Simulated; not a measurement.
Relaxed sheet of SnS$_{2}$ (a trial structure of the 1T type):

```
Sn S
1.0
     3.66460    0.00000    0.00000
    -1.83230    3.17364    0.00000
     0.00000    0.00000   32.00000
Sn S
1 2
Direct
  0.00000 0.00000 0.50000
  0.33333 0.66667 0.54638
  0.66667 0.33333 0.45362
```

The calculation used DFT PBE+D3(BJ), scalar-relativistic, plane waves, PAW. Cutoff 420 eV; k points 12×12×1 on the computed 3-atom cell (Γ-centred); Gaussian smearing, width 0.02 eV; no spin polarisation. The sheet is isolated along c (Coulomb cut-off).

Atoms relax at each strain; stress is positive in compression. Unstrained: gap 1.58 eV, thickness 2.969 Å.

Q: How does it respond to biaxial strain of -4, -2, +2, +4, +7 %?

A:
```json
{"strain (%)": "-4", "ΔE (meV/cell)": "116.2", "σxx (N/m)": "4.40", "σyy (N/m)": "4.40", "gap": "1.42 eV", "thickness (Å)": "3.068"}
{"strain (%)": "-2", "ΔE (meV/cell)": "27.5", "σxx (N/m)": "2.00", "σyy (N/m)": "2.00", "gap": "1.51 eV", "thickness (Å)": "3.017"}
{"strain (%)": "+2", "ΔE (meV/cell)": "25.3", "σxx (N/m)": "-1.65", "σyy (N/m)": "-1.65", "gap": "1.61 eV", "thickness (Å)": "2.917"}
{"strain (%)": "+4", "ΔE (meV/cell)": "95.6", "σxx (N/m)": "-2.99", "σyy (N/m)": "-2.99", "gap": "1.61 eV", "thickness (Å)": "2.865"}
{"strain (%)": "+7", "ΔE (meV/cell)": "270.5", "σxx (N/m)": "-4.52", "σyy (N/m)": "-4.52", "gap": "1.44 eV", "thickness (Å)": "2.783"}
```

Wall-clock times with 3 atoms in the input, where recorded: PBE+D3(BJ) cell relaxation, 36 s; PBE+D3(BJ) relaxation (5 runs), 24 to 46 s each. They ran on one thread of Arm Neoverse V2. The times give a sense of scale, and aren't a controlled comparison. The hosts were shared, so the times are rough. The program was a development build.
